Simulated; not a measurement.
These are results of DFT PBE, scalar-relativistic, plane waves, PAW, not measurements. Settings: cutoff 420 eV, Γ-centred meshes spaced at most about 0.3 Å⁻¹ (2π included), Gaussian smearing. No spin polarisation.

These are static total energies at zero pressure.

Compare these two cells of Ga₂PtCl₄, each relaxed at this level.

A.

```cif
data_structure
_symmetry_space_group_name_H-M 'P4/mmm'
_symmetry_Int_Tables_number 123
_cell_length_a 6.9816
_cell_length_b 6.9816
_cell_length_c 4.0101
_cell_angle_alpha 90.000
_cell_angle_beta 90.000
_cell_angle_gamma 90.000
_cell_volume 195.46
loop_
_atom_site_label
_atom_site_type_symbol
_atom_site_symmetry_multiplicity
_atom_site_Wyckoff_symbol
_atom_site_fract_x
_atom_site_fract_y
_atom_site_fract_z
_atom_site_occupancy
Ga1 Ga 2 e 0.50000 0.00000 0.50000 1
Pt1 Pt 1 a 0.00000 0.00000 0.00000 1
Cl1 Cl 4 j 0.23464 0.23464 0.00000 1
```

B.

```cif
data_structure
_symmetry_space_group_name_H-M 'Amm2'
_symmetry_Int_Tables_number 38
_cell_length_a 4.4829
_cell_length_b 10.6432
_cell_length_c 10.1648
_cell_angle_alpha 90.000
_cell_angle_beta 90.000
_cell_angle_gamma 90.000
_cell_volume 484.99
loop_
_atom_site_label
_atom_site_type_symbol
_atom_site_symmetry_multiplicity
_atom_site_Wyckoff_symbol
_atom_site_fract_x
_atom_site_fract_y
_atom_site_fract_z
_atom_site_occupancy
Ga1 Ga 4 e 0.50000 0.78829 0.77846 1
Pt1 Pt 2 a 0.00000 0.00000 0.10202 1
Cl1 Cl 4 d 0.00000 0.71792 0.60370 1
Cl2 Cl 2 b 0.50000 0.00000 0.66423 1
Cl3 Cl 2 b 0.50000 0.00000 0.03945 1
```

**Question.** Which would you expect to be lower, and how large is the difference?

**Answer.** A is lower, by 96 meV/atom. A has space group P4/mmm (No. 123), 27.9 Å³/atom and a gap of 1.10 eV on its mesh; B has space group Amm2 (No. 38), 34.6 Å³/atom and a gap of 0.32 eV. Counting Cl atoms around Ga and Pt (those within 1.25 times the shortest such distance or 1.15 times the sum of covalent radii; a plus sign parts nearer from farther groups; the shortest distance is added where it is long for a bond), A has Ga 8 from 3.2 Å, Pt 4 and B has Ga 1+2, Pt 4. Both come from invented guesses.

No dispersion correction is applied, so the spacing and binding between layers, chains or molecules are poorly described (P4/mmm, Amm2), and this can change margins and order among such cells. Spin–orbit coupling, which can matter for Pt, is left out. Kohn–Sham gaps at this level usually fall short of measured ones. Cells relaxed within their symmetry can be saddle points.
